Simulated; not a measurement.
# Cr wire along [111], 6 atoms a period: bands by functional and under strain

What gap, if any, does the Cr wire along [111], 6 atoms a period have, and how does it change with the functional and under strain?

Method: DFT PBE, plane waves, PAW; relaxation of a wire's period, in the first sound run; inputs show where later runs differ.

Report form: the programs' logs are mostly left out.

### 1. Set-up

The cell holds 6 atoms: 6 Cr. Cell: a = 10.831 Å, b = 11.454 Å, c = 2.468 Å, α = 90.0°, β = 90.0°, γ = 90.0°. Vacuum lies along a and b. The structure's axis is c.

### 2. Relaxing the period

Band widths follow the bond lengths, so the wire is relaxed first. The atoms and the third cell vector are free; the box across stays fixed as vacuum. Moments are seeded so that a magnetic state can form if it lies lower. A Fermi-Dirac smearing is set since the result may be a metal. The pressure printed is a third of the stress's trace over the whole box, vacuum included; only the stress along the axis is relaxed.

input.yaml reads:

```yaml
crystal:
  lattice:
    - [10.831, 0.0, 0.0]
    - [0.0, 11.454, 0.0]
    - [0.0, 0.0, 2.4681724008]
  atoms:
    - { symbol: Cr, position: [0.313913766, 0.500001332, 0.0], spin: 4.0 }
    - { symbol: Cr, position: [0.313913766, 0.703163132, 0.333333333], spin: 4.0 }
    - { symbol: Cr, position: [0.499977318, 0.398420432, 0.333333333], spin: 4.0 }
    - { symbol: Cr, position: [0.313913766, 0.296839532, 0.666666667], spin: 4.0 }
    - { symbol: Cr, position: [0.499977318, 0.601582232, 0.666666667], spin: 4.0 }
    - { symbol: Cr, position: [0.686040869, 0.500001332, 0.0], spin: 4.0 }
magnetization:
  spin_polarized: true
kpoints:
  mp_grid: { grid: [1, 1, 33] }
scf:
  occupations: { method: fermi_dirac, width: 0.05 }
hamiltonian:
  xc: pbe
relax:
  cell: { fix: [a, b, alpha, beta, gamma] }
  max_steps: 60
```

Launch:

```bash
$ dft run input.yaml --threads 8 --pin off --max-ram 16384MiB --backend cpu --events-out ev --progress --plain --runs-dir out
```

Run time: 2 min. Hardware: 8 threads of Intel Xeon 6975P-C (Granite Rapids), shared host; peak memory 1.4 GiB; 15 min of CPU time.

Step by step:

| step | energy less that of the first step (eV) | largest force component (eV/Å) | pressure (GPa) | volume (Å³) |
| --- | --- | --- | --- | --- |
| 1 | 0.0000 | 1.2411 | -2.53 | 306.20 |
| 2 | -0.3595 | 0.6676 | -1.40 | 304.14 |
| 3 | -0.4259 | 0.4465 | 0.91 | 300.66 |
| 4 | -0.4596 | 0.0361 | -0.07 | 302.29 |
| 5 | -0.4597 | 0.0060 | -0.04 | 302.35 |
| 6 | -0.4597 | 0.0032 | -0.03 | 302.47 |
| 7 | -0.4598 | 0.0166 | 0.00 | 303.19 |
| 8 | -0.4603 | 0.0138 | 0.01 | 304.81 |
| 9 | -0.4610 | 0.0123 | 0.01 | 306.64 |
| 10 | -0.4437 | 0.2096 | 0.00 | 321.62 |
| 11 | -0.4631 | 0.0337 | 0.01 | 310.73 |
| 12 | -0.4648 | 0.0227 | -0.04 | 313.16 |
| 13 | -0.4586 | 0.0828 | -0.12 | 318.96 |
| 14 | -0.4654 | 0.0110 | -0.01 | 315.23 |
| 15 | -0.4654 | 0.0025 | -0.04 | 315.09 |
| 16* | -0.4668 | 0.0026 | -0.03 | 315.09 |

Relaxation steps marked * repeat the geometry before them on a plane-wave basis chosen anew for their cell, so energy and pressure can jump there. Relaxation steps 10, 13 were tried and not accepted.

Forces are held to the 2 operations that the run works with; a distortion that breaks them can't arise in this run.

| cell as run | before | after | change |
| --- | --- | --- | --- |
| c (Å) | 2.468 | 2.540 | +2.9 % |

The atoms that moved most (Å, along periodic axes as changes of fractional coordinates times the final cell, across vacuum about the mean position):

| atom | dx | dy | dz | length |
| --- | --- | --- | --- | --- |
| Cr4 | 0.122 | 0.219 | -0.001 | 0.251 |
| Cr2 | 0.122 | -0.219 | 0.001 | 0.251 |
| Cr6 | -0.251 | 0.000 | 0.000 | 0.251 |
| Cr1 | 0.035 | 0.000 | 0.000 | 0.035 |
| Cr5 | -0.015 | -0.031 | 0.003 | 0.035 |
| Cr3 | -0.015 | 0.031 | -0.003 | 0.035 |

The relaxed structure:

```xyz
6
Lattice="10.8310 0.0000 0.0000 0.0000 11.4540 0.0000 0.0000 0.0000 2.5399" Properties=species:S:1:pos:R:3
Cr    3.4353    5.7270    0.0000
Cr    3.5222    7.8351    0.8476
Cr    5.4006    4.5948    0.8441
Cr    3.5222    3.6189    1.6923
Cr    5.4006    6.8592    1.6958
Cr    7.1800    5.7270    0.0000
```

Numbers from this step:

```
energy at zero smearing    : -20256.1841 eV
total moment               : 4.917 μB
absolute moment            : 11.16 μB
cell length along the wire : 2.540 Å
```

Site moment by atom:

| atom | site moment (μB) |
| --- | --- |
| Cr1 | -0.85 |
| Cr2 | 2.10 |
| Cr3 | -0.85 |
| Cr4 | 2.10 |
| Cr5 | -0.85 |
| Cr6 | 2.07 |

The cell's length comes to 2.540 Å with an absolute moment of 11.16 μB a cell.

### 3. Bands of the perfect wire

This step: DFT PBE, plane waves, PAW; channels and complex bands of a perfect wire.

At the relaxed period the Bloch states of the perfect wire are found at each energy: those that move forward count the open channels, and those that decay describe how a disturbance dies away inside the wire itself. An energy step of 0.035 eV is under the 0.039 eV that the program asks for its thermal average at 300 K.

input.yaml reads:

```yaml
crystal:
  lattice:
    - [10.831, 0.0, 0.0]
    - [0.0, 11.454, 0.0]
    - [0.0, 0.0, 2.5398943475]
  atoms:
    - { symbol: Cr, position: [0.317174323, 0.500001332, 0.0], spin: -0.85 }
    - { symbol: Cr, position: [0.325199748, 0.684049117, 0.333702838], spin: 2.1 }
    - { symbol: Cr, position: [0.498627655, 0.401150799, 0.332329769], spin: -0.85 }
    - { symbol: Cr, position: [0.325199748, 0.315953547, 0.666297162], spin: 2.1 }
    - { symbol: Cr, position: [0.498627655, 0.598851865, 0.667670231], spin: -0.85 }
    - { symbol: Cr, position: [0.662907673, 0.500001332, 0.0], spin: 2.07 }
magnetization:
  spin_polarized: true
kpoints:
  mp_grid: { grid: [1, 1, 32] }
  band_path: { path: ["Γ", Z], npoints: 50 }
scf:
  occupations: { method: fermi_dirac, width: 0.05 }
hamiltonian:
  xc: pbe
output:
  transmission:
    e_range: [-2, 2]
    de: 0.035
    kmesh: [1, 1]
    reduced_basis: true
    leads: [[0, 0]]
  dos: { e_range: [-5, 4] }
  write_potential: true
  write_density: true
  volumetric_format: npy
  elf: true
```

Wall time 9.9 min (8 threads); peak memory 4.8 GiB; 67 min of CPU time.

This step gave:

| Property | Result |
| --- | --- |
| energy at zero smearing | -20256.1858 eV |
| total moment | 4.894 μB |
| absolute moment | 11.13 μB |
| channels at the energy nearest the Fermi level, spin up | 4 |
| channels at the energy nearest the Fermi level, spin down | 4 |
| conductance of the lead as this run defines it | 4.428 G₀ |
| band gap | 0 eV |

The open channels of the lead by energy, zero at the Fermi level:

| energy (eV) | spin up | spin down |
| --- | --- | --- |
| -2.00 | 7 | 4 |
| -1.90 | 7 | 4 |
| -1.79 | 4 | 3 |
| -1.69 | 5 | 3 |
| -1.58 | 5 | 1 |
| -1.48 | 9 | 4 |
| -1.37 | 10 | 2 |
| -1.23 | 6 | 6 |
| -1.12 | 9 | 9 |
| -1.02 | 11 | 5 |
| -0.92 | 11 | 3 |
| -0.81 | 8 | 3 |
| -0.70 | 9 | 3 |
| -0.60 | 8 | 7 |
| -0.49 | 6 | 8 |
| -0.39 | 6 | 6 |
| -0.28 | 6 | 4 |
| -0.18 | 6 | 4 |
| -0.07 | 6 | 4 |
| -0.01 | 4 | 4 |
| 0.07 | 4 | 4 |
| 0.17 | 6 | 3 |
| 0.28 | 8 | 3 |
| 0.38 | 8 | 3 |
| 0.48 | 5 | 5 |
| 0.59 | 6 | 9 |
| 0.69 | 6 | 7 |
| 0.80 | 8 | 5 |
| 0.91 | 7 | 5 |
| 1.01 | 9 | 9 |
| 1.11 | 9 | 8 |
| 1.22 | 9 | 6 |
| 1.36 | 6 | 8 |
| 1.47 | 6 | 10 |
| 1.57 | 6 | 11 |
| 1.68 | 6 | 10 |
| 1.78 | 6 | 6 |
| 1.89 | 6 | 10 |
| 1.99 | 9 | 10 |

Spin up; the slowest values at each energy, most degenerate partners merged, listed up to 1.5 1/Å. Im kz of the slowest decaying states against energy, zero at the Fermi level:

| energy (eV) | decay 1 (Å⁻¹) | decay 2 (Å⁻¹) | decay 3 (Å⁻¹) | decay 4 (Å⁻¹) |
| --- | --- | --- | --- | --- |
| -2.000 | 0.0421 | 0.162 | 0.211 | 0.315 |
| -1.790 | 0.0532 | 0.0575 | 0.0804 | 0.219 |
| -1.615 | 0.0197 | 0.0526 | 0.0657 | 0.126 |
| -1.405 | 0.129 | 0.216 | 0.368 | 0.569 |
| -1.195 | 0.0546 | 0.0638 | 0.142 | 0.156 |
| -0.985 | 0.131 | 0.180 | 0.274 | 0.377 |
| -0.810 | 0.0239 | 0.106 | 0.133 | 0.136 |
| -0.600 | 0.113 | 0.151 | 0.162 | 0.199 |
| -0.390 | 0.136 | 0.165 | 0.177 | 0.198 |
| -0.215 | 0.0930 | 0.153 | 0.195 | 0.195 |
| -0.005 | 0.0581 | 0.0749 | 0.0800 | 0.158 |
| 0.205 | 0.0160 | 0.0273 | 0.152 | 0.201 |
| 0.415 | 0.0377 | 0.166 | 0.232 | 0.276 |
| 0.590 | 0.155 | 0.164 | 0.249 | 0.272 |
| 0.800 | 0.119 | 0.207 | 0.241 | 0.396 |
| 1.010 | 0.199 | 0.249 | 0.296 | 0.346 |
| 1.185 | 0.0454 | 0.0832 | 0.288 | 0.303 |
| 1.395 | 0.0537 | 0.0857 | 0.197 | 0.202 |
| 1.605 | 0.125 | 0.125 | 0.127 | 0.300 |
| 1.815 | 0.0116 | 0.0709 | 0.269 | 0.286 |

Spin down; the slowest values at each energy, most degenerate partners merged, listed up to 1.5 1/Å. Im kz of the slowest decaying states against energy, zero at the Fermi level:

| energy (eV) | decay 1 (Å⁻¹) | decay 2 (Å⁻¹) | decay 3 (Å⁻¹) | decay 4 (Å⁻¹) |
| --- | --- | --- | --- | --- |
| -2.000 | 0.129 | 0.223 | 0.333 | 0.391 |
| -1.790 | 0.0778 | 0.169 | 0.198 | 0.356 |
| -1.615 | 0.0211 | 0.155 | 0.176 | 0.188 |
| -1.405 | 0.0867 | 0.0959 | 0.153 | 0.193 |
| -1.195 | 0.163 | 0.212 | 0.282 | 0.419 |
| -0.985 | 0.0739 | 0.206 | 0.211 | 0.266 |
| -0.810 | 0.106 | 0.138 | 0.157 | 0.306 |
| -0.600 | 0.0504 | 0.327 | 0.332 | 0.353 |
| -0.390 | 0.0964 | 0.303 | 0.320 | 0.326 |
| -0.215 | 0.202 | 0.236 | 0.301 | 0.305 |
| -0.005 | 0.253 | 0.269 | 0.284 | 0.300 |
| 0.205 | 0.112 | 0.189 | 0.220 | 0.222 |
| 0.415 | 0.0248 | 0.103 | 0.145 | 0.208 |
| 0.590 | 0.00792 | 0.132 | 0.266 | 0.369 |
| 0.800 | 0.00164 | 0.112 | 0.169 | 0.178 |
| 1.010 | 0.154 | 0.155 | 0.235 | 0.249 |
| 1.185 | 0.0524 | 0.0874 | 0.173 | 0.174 |
| 1.395 | 0.118 | 0.145 | 0.161 | 0.224 |
| 1.605 | 0.00552 | 0.0382 | 0.0411 | 0.103 |
| 1.815 | 0.0532 | 0.0578 | 0.200 | 0.265 |

Spin density in the cb plane at fractional x = 0.317, with atoms of Cr within 0.2 Å of it.

Ten even steps from '_' (-1.2 e/Å³) to '@' (2.8 e/Å³), each cell a mean:
```
::::::::::::::::::::::::::
::::::::::::::::::::::::::
::::::::::::::::::::::::::
::::::::::::::::::::::::::
--------------------------
--------------------------
----==++****++==----------
----++##@@@@**==----------
------==++++==------::::--
::::------------::::::::::
::::::::::::::::::::::::::
____..::::::::::::::::..__
__..::::::::::::::::::....
::::::::::::::::::::::::::
::::::::::----------------
------------==++####**==--
------------==**@@@@##++--
--------------========----
--------------------------
::::::::::::::::::::::::::
::::::::::::::::::::::::::
::::::::::::::::::::::::::
::::::::::::::::::::::::::
::::::::::::::::::::::::::
```
Columns run along c (2.5 Å), rows up along b (11.5 Å). Atoms in or near the plane, at fractional coordinates: Cr at (0.00, 0.50), Cr at (0.33, 0.68), Cr at (0.67, 0.32).

ELF in the cb plane at fractional x = 0.317, with atoms of Cr within 0.2 Å of it. It is the smooth field of the valence electrons, not physical close to the nuclei.

Ten even steps from '_' (0.00) to '@' (0.92), each cell a mean:
```
__________________________
__________________________
........____......::::::::
--::..........::::--======
--::..........::::==++++==
::....::::--::::::--==++==
::--**##%%%%##++::::--==::
::++%%@@@@@@@@##==::::--::
::::==******++--::::--==--
::::::::::::::----------::
**++==--::--====::..::--++
@@@@%%**::..::::..::**%%@@
@@%%##==::::----::::==##%%
----::..::--====--::::----
::--====--::::::------::::
..::==--::--++##%%%%%%**--
::::--::::==##@@@@@@@@%%++
::--==--::::--++****++--::
::==++++--::..............
--==++++==--::..........::
::--------::............::
............____________..
__________________________
__________________________
```
Columns run along c (2.5 Å), rows up along b (11.5 Å). Atoms in or near the plane, at fractional coordinates: Cr at (0.00, 0.50), Cr at (0.33, 0.68), Cr at (0.67, 0.32).

Electrostatic potential energy in the cb plane at fractional x = 0.317, with atoms of Cr within 0.2 Å of it. With pseudopotentials it is smooth inside the atoms' cores, unlike the true potential.

Ten even steps from '0' (-39 eV) to '9' (5 eV), each cell a mean:
```
9999999999999
9999999999999
9999999999999
9999999999999
9999889999999
8765556788999
6310000247888
5100000026887
7421111357888
7776677888887
1234788887531
0001478874100
0002578875200
4457888887654
8888886544457
6888741000013
5788630000002
7888864211235
9999988777788
9999999999999
9999999999999
9999999999999
9999999999999
9999999999999
```
Columns run along c (2.5 Å; values clipped at the 3rd and 97th percentile), rows up along b (11.5 Å). Atoms in or near the plane, at fractional coordinates: Cr at (0.00, 0.50), Cr at (0.33, 0.68), Cr at (0.67, 0.32).

By hand: the program gives 2.7658 × 10^14 S/m² over the cell's cross-section of 124.06 Å² = 1.241 × 10^-18 m², so one cell conducts 3.431 × 10^-4 S. Divided by G0 = 2e²/h = 7.748 × 10^-5 S this is 4.43 G0, a resistance of 2.91 kΩ.

At the computed energy nearest the Fermi level there are 4 spin-up and 4 spin-down channels, and the thermal average gives 4.43 G₀.

### 4. Another level of theory, level LDA, cutoff 420 eV

This step: DFT LDA, plane waves, PAW; bands of a perfect wire at the PBE geometry.

The atoms stay at the PBE geometry and the functional changes. At fixed atoms LDA and the gradient-corrected functionals usually give like bands; this run checks that. Against the first PBE run of this kind, the mesh along the wire has 24 points against 32.

input.yaml, the sections that differ from step 3:

```yaml
kpoints:
  mp_grid: { grid: [1, 1, 24] }
  band_path: { path: ["Γ", Z], npoints: 50 }
hamiltonian:
  xc: lda
# crystal, magnetization, scf: as in step 3
# output: removed
```

It took 16 s on 8 threads; peak memory 1.7 GiB.

Numbers from this step:

```yaml
energy_at_zero_smearing: -19926.0480 eV
total_moment: 4.367 μB
absolute_moment: 8.887 μB
```

Site moment by atom:

| atom | site moment (μB) |
| --- | --- |
| Cr1 | -0.63 |
| Cr2 | 1.75 |
| Cr3 | -0.62 |
| Cr4 | 1.75 |
| Cr5 | -0.62 |
| Cr6 | 1.71 |

Bands cross the Fermi level, as under PBE at the relaxed period, with an absolute moment of 8.89 μB a cell.

### 5. Another level of theory, level PBEsol, cutoff 420 eV

This step: DFT PBEsol, plane waves, PAW; bands of a perfect wire at the PBE geometry.

input.yaml, as its differences from that of step 4:

```diff
@@ -20,2 +20,2 @@
 hamiltonian:
-  xc: lda
+  xc: pbesol
```

Run time: 37 s. Hardware: 8 threads; peak memory 1.7 GiB.

Bands cross the Fermi level, as under PBE at the relaxed period, with an absolute moment of 10.88 μB a cell.

Between step 4 and this run (PBEsol PBE) the value for the absolute moment moves from 8.89 μB to 10.9 μB (+22 %).

### 6. Another level of theory, level r2SCAN, cutoff 500 eV

This step: DFT r2SCAN, plane waves, PAW; bands of a perfect wire at the PBE geometry.

The atoms stay at the PBE geometry and the functional changes. r2SCAN also reads the kinetic-energy density; it often gives larger moments and wider gaps than PBE, at a higher cost. Against the first PBE run of this kind, the cutoff is 500 eV against 420 and the mesh along the wire has 24 points against 32.

input.yaml, as its differences from that of step 5:

```diff
@@ -20,2 +20,2 @@
 hamiltonian:
-  xc: pbesol
+  xc: r2scan
```

Run time: 2.9 min. Hardware: 8 threads; peak memory 2.5 GiB; 20 min of CPU time.

Bands cross the Fermi level, as under PBE at the relaxed period, with an absolute moment of 19.08 μB a cell.

For the absolute moment, step 4 gave 8.89 μB; this run, with r2SCAN PBE and cutoff 500 eV, gives 19.1 μB (+115 %).

### 7. Levels at the same atoms, level PBE, no spin, cutoff 420 eV

This step: DFT PBE, plane waves, PAW; bands of a perfect wire at the PBE geometry.

The same atoms without spin show what the magnetic order does to the bands. Against the first PBE run of this kind, the mesh along the wire has 24 points against 32.

input.yaml, the sections that differ from step 6:

```yaml
crystal:
  lattice:
    - [10.831, 0.0, 0.0]
    - [0.0, 11.454, 0.0]
    - [0.0, 0.0, 2.5398943475]
  atoms:
    - { symbol: Cr, position: [0.317174323, 0.500001332, 0.0] }
    - { symbol: Cr, position: [0.325199748, 0.684049117, 0.333702838] }
    - { symbol: Cr, position: [0.498627655, 0.401150799, 0.332329769] }
    - { symbol: Cr, position: [0.325199748, 0.315953547, 0.666297162] }
    - { symbol: Cr, position: [0.498627655, 0.598851865, 0.667670231] }
    - { symbol: Cr, position: [0.662907673, 0.500001332, 0.0] }
hamiltonian:
  xc: pbe
# kpoints, scf: as in step 6
# magnetization: removed
```

Run time: 8 s. Hardware: 8 threads; peak memory 1.3 GiB.

Bands cross the Fermi level, as under PBE at the relaxed period.

### 8. Strain along the wire, period over the relaxed period 1.1, k-mesh 1×1×22

This step: DFT PBE, plane waves, PAW; relaxation at a fixed period.

The period is set to 1.1 times the relaxed one and the atoms relax within it: strain changes bond lengths and angles, which shifts the bands against each other. Against the first PBE run of this kind, the mesh along the wire has 22 points against 32.

The cell differs from the one that the last finished run ended in (c 2.540 → 2.794 Å).

input.yaml reads:

```yaml
crystal:
  lattice:
    - [10.831, 0.0, 0.0]
    - [0.0, 11.454, 0.0]
    - [0.0, 0.0, 2.7938837822]
  atoms:
    - { symbol: Cr, position: [0.317174323, 0.500001332, 0.0], spin: -0.85 }
    - { symbol: Cr, position: [0.325199748, 0.684049117, 0.333702838], spin: 2.1 }
    - { symbol: Cr, position: [0.498627655, 0.401150799, 0.332329769], spin: -0.85 }
    - { symbol: Cr, position: [0.325199748, 0.315953547, 0.666297162], spin: 2.1 }
    - { symbol: Cr, position: [0.498627655, 0.598851865, 0.667670231], spin: -0.85 }
    - { symbol: Cr, position: [0.662907673, 0.500001332, 0.0], spin: 2.07 }
magnetization:
  spin_polarized: true
kpoints:
  mp_grid: { grid: [1, 1, 22] }
  band_path: { path: ["Γ", Z], npoints: 50 }
scf:
  occupations: { method: fermi_dirac, width: 0.05 }
hamiltonian:
  xc: pbe
relax:
  max_steps: 40
  f_tol: 0.02
output:
  stress: true
```

It took 48 s on 8 threads; peak memory 1.8 GiB; 5.7 min of CPU time.

Step by step:

| step | energy less that of the first step (eV) | largest force component (eV/Å) |
| --- | --- | --- |
| 1 | 0.0000 | 0.3819 |
| 2 | -0.0336 | 0.4644 |
| 3 | -0.0634 | 0.3594 |
| 4 | -0.0575 | 0.5713 |
| 5 | -0.0837 | 0.0405 |
| 6 | -0.0838 | 0.0045 |

Relaxation step 4 was tried and not accepted.

The run keeps the 2 symmetry operations that it works with, so distortions that break them were not tested.

The atoms that moved most (Å):

| atom | dx | dy | dz | length |
| --- | --- | --- | --- | --- |
| Cr1 | 0.062 | 0.000 | 0.000 | 0.062 |
| Cr5 | -0.033 | -0.052 | 0.001 | 0.062 |
| Cr3 | -0.033 | 0.052 | -0.001 | 0.062 |
| Cr6 | -0.050 | 0.000 | 0.000 | 0.050 |
| Cr4 | 0.027 | 0.040 | 0.001 | 0.048 |
| Cr2 | 0.027 | -0.040 | -0.001 | 0.048 |

Final coordinates:

```
Cr
1.0
    10.83100    0.00000    0.00000
     0.00000   11.45400    0.00000
     0.00000    0.00000    2.79388
Cr
6
Direct
  0.32289 0.50000 0.00000
  0.32768 0.68055 0.33348
  0.49561 0.40572 0.33200
  0.32768 0.31945 0.66652
  0.49561 0.59428 0.66800
  0.65828 0.50000 0.00000
```

Numbers from this step:

| Item | Value |
| --- | --- |
| energy at zero smearing | -20255.9342 eV |
| total moment | 5.787 μB |
| absolute moment | 12.74 μB |

Site moment by atom:

| atom | site moment (μB) |
| --- | --- |
| Cr1 | -0.94 |
| Cr2 | 2.45 |
| Cr3 | -0.96 |
| Cr4 | 2.45 |
| Cr5 | -0.96 |
| Cr6 | 2.43 |

Bands cross the Fermi level, as under PBE at the relaxed period, with an absolute moment of 12.74 μB a cell.

[end of part 1 of 2]

[Logs are printed without paths, hosts, clocks, repeated set-up lines and the standing remarks that a program may print on its own settings, such as how far it seeks lower states.]

[Hosts, paths, dates, database ids (printed as entryN), source tags and the programs' standing remarks are cut or masked in the printed files.]
